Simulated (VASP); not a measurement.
# VASP 6.6.1 run: CaF2

INCAR

```
ISMEAR = -1
GGA = PE
IBRION = -1
LWAVE = .FALSE.
ENCUT = 520
PREC = Accurate
LREAL = .FALSE.
LASPH = .TRUE.
EDIFF = 1E-7
ISIF = 2
NSW = 0
LCHARG = .FALSE.
SIGMA = 0.02
NELM = 120
IVDW = 20
NBANDS = 16
```

KPOINTS

```
KPOINTS created by Atomic Simulation Environment
0
Gamma
8 8 8
0 0 0
```

POSCAR

```
Ca F
 1.0000000000000000
    -0.1368992917000000    2.6914774011000002    2.6914774011000002
     2.6914774011000002   -0.1368992917000000    2.6914774011000002
     2.6914774011000002    2.6914774011000002   -0.1368992917000000
 Ca  F
   1   2
Cartesian
  0.0000000000000000  0.0000000000000000  0.0000000000000000
  1.3316622458171476  1.3316622458171476  1.3316622458171476
  3.9143932646828516  3.9143932646828516  3.9143932646828516
```

The recommended PBE PAW datasets give the neutral cell 24 valence electrons.

Command

```
mpirun -np 1 vasp_std
```

OSZICAR

```
N       E                     dE             d eps       ncg     rms          rms(c)
DAV:   1     0.221228942667E+03    0.22123E+03   -0.13943E+04  2080   0.152E+03
DAV:   2    -0.938294437494E+01   -0.23061E+03   -0.22547E+03  2712   0.388E+02
DAV:   3    -0.182860520674E+02   -0.89031E+01   -0.88972E+01  2320   0.874E+01
DAV:   4    -0.186200066958E+02   -0.33395E+00   -0.33388E+00  3640   0.125E+01
DAV:   5    -0.186218034730E+02   -0.17968E-02   -0.17968E-02  2272   0.988E-01    0.803E+00
DAV:   6    -0.172811846142E+02    0.13406E+01   -0.73669E+00  2232   0.191E+01    0.314E+00
DAV:   7    -0.172867299013E+02   -0.55453E-02   -0.19468E-01  2864   0.393E+00    0.168E+00
DAV:   8    -0.173054542603E+02   -0.18724E-01   -0.35464E-02  2680   0.231E+00    0.199E-01
DAV:   9    -0.173098063342E+02   -0.43521E-02   -0.85164E-03  2792   0.733E-01    0.137E-01
DAV:  10    -0.173106830506E+02   -0.87672E-03   -0.13709E-03  2544   0.287E-01    0.341E-02
DAV:  11    -0.173106955074E+02   -0.12457E-04   -0.11188E-04  2904   0.952E-02    0.158E-02
DAV:  12    -0.173107025725E+02   -0.70651E-05   -0.21976E-05  2568   0.466E-02    0.346E-03
DAV:  13    -0.173107028422E+02   -0.26975E-06   -0.39833E-06  3200   0.162E-02    0.341E-03
DAV:  14    -0.173107024931E+02    0.34917E-06   -0.77740E-07  2512   0.888E-03    0.506E-04
DAV:  15    -0.173107025009E+02   -0.77948E-08   -0.32529E-08  1928   0.189E-03
   1 F= -.18019390E+02 E0= -.18019390E+02  d E =-.628828E-12
```

From OUTCAR

```
k-points           NKPTS =     65   k-points in BZ     NKDIM =     65   number of bands    NBANDS=     16

   NELECT =      24.0000    total number of electrons

   dimension x,y,z NGX =    28 NGY =   28 NGZ =   28
   dimension x,y,z NGXF=    56 NGYF=   56 NGZF=   56

  energy-cutoff  :      520.00
  volume of cell :       41.97
      direct lattice vectors                 reciprocal lattice vectors
    -0.136899292  2.691477401  2.691477401    -0.172166660  0.181393035  0.181393035
     2.691477401 -0.136899292  2.691477401     0.181393035 -0.172166660  0.181393035
     2.691477401  2.691477401 -0.136899292     0.181393035  0.181393035 -0.172166660

 k-points in reciprocal lattice and weights: KPOINTS created by Atomic Simulation Env
   0.00000000  0.00000000  0.00000000       0.002
   0.12500000 -0.00000000 -0.00000000       0.012
   0.25000000 -0.00000000 -0.00000000       0.012
   0.37500000 -0.00000000 -0.00000000       0.012
   0.50000000 -0.00000000 -0.00000000       0.006
   0.12500000  0.12500000 -0.00000000       0.012
   0.25000000  0.12500000 -0.00000000       0.023
   0.37500000  0.12500000 -0.00000000       0.023
   ...

 E-fermi :  -0.6605

 k-point     1 :       0.0000    0.0000    0.0000
  band No.  band energies     occupation
      1     -37.2984      2.00000
      2     -20.9869      2.00000
      3     -20.2990      2.00000
      4     -18.2396      2.00000
      5     -18.2396      2.00000
      6     -18.1919      2.00000
      7      -3.1793      2.00000
      8      -3.1793      2.00000
      9      -3.0526      2.00000
     10      -1.4319      2.00000
     11      -1.3488      2.00000
     12      -1.3488      2.00000
     13       5.9736      0.00000
     14       7.9184      0.00000
     15       7.9184      0.00000
     16       9.7399      0.00000

 k-point     2 :       0.1250   -0.0000   -0.0000
  band No.  band energies     occupation
      1     -37.2945      2.00000
      2     -21.0207      2.00000
      3     -20.3360      2.00000
      4     -18.2433      2.00000
      5     -18.2207      2.00000
      6     -18.1533      2.00000
      7      -3.1082      2.00000
      8      -3.0665      2.00000
      9      -2.9936      2.00000
     10      -1.5420      2.00000
     11      -1.4663      2.00000
     12      -1.4229      2.00000
     13       6.3599      0.00000
     14       7.9134      0.00000
     15       7.9794      0.00000
     16       9.6091      0.00000

 k-point     3 :       0.2500   -0.0000   -0.0000
  band No.  band energies     occupation
      1     -37.2852      2.00000
      2     -21.0820      2.00000
      3     -20.4451      2.00000
      4     -18.2523      2.00000
      5     -18.2392      2.00000
      6     -17.9947      2.00000
      7      -2.9146      2.00000
      8      -2.8631      2.00000
      9      -2.7759      2.00000
     10      -1.8959      2.00000
     11      -1.6198      2.00000
     12      -1.6166      2.00000
     13       7.2591      0.00000
     14       7.9053      0.00000
     15       8.1223      0.00000
     16       9.3727      0.00000

 ...

  Total      -0.31523    -0.31523    -0.31523     0.32263     0.32263     0.32263
  in kB     -12.03472   -12.03472   -12.03472    12.31693    12.31693    12.31693
  external pressure =      -12.03 kB  Pullay stress =        0.00 kB

 POSITION                                       TOTAL-FORCE (eV/Angst)
 -----------------------------------------------------------------------------------
      0.00000      0.00000      0.00000         0.000000     -0.000000     -0.000000
      1.33166      1.33166      1.33166         0.014226      0.014226      0.014226
      3.91439      3.91439      3.91439        -0.014226     -0.014226     -0.014226
 -----------------------------------------------------------------------------------
    total drift:                                0.000000      0.000000      0.000000

  FREE ENERGIE OF THE ION-ELECTRON SYSTEM (eV)
  ---------------------------------------------------
  free  energy   TOTEN  =       -18.0193904642 eV

  energy  without entropy=      -18.0193904642  energy(sigma->0) =      -18.01939046
```

It converged. Results: gap between bands v and c on the k mesh 7.11 eV; least direct gap on the k mesh 7.32 eV; pressure -1.2 GPa; largest force 0.02 eV/Å. Band v is the last that the valence electrons fill when counted band by band, and c is the next.

On sound settings PBE gives a gap of 7.11 eV on its mesh and a pressure of 0.2 GPa for the intended cell.

The run took about 35 s on one core of a shared host (Intel Xeon Platinum 8488C) and held 0.19 GiB at most.
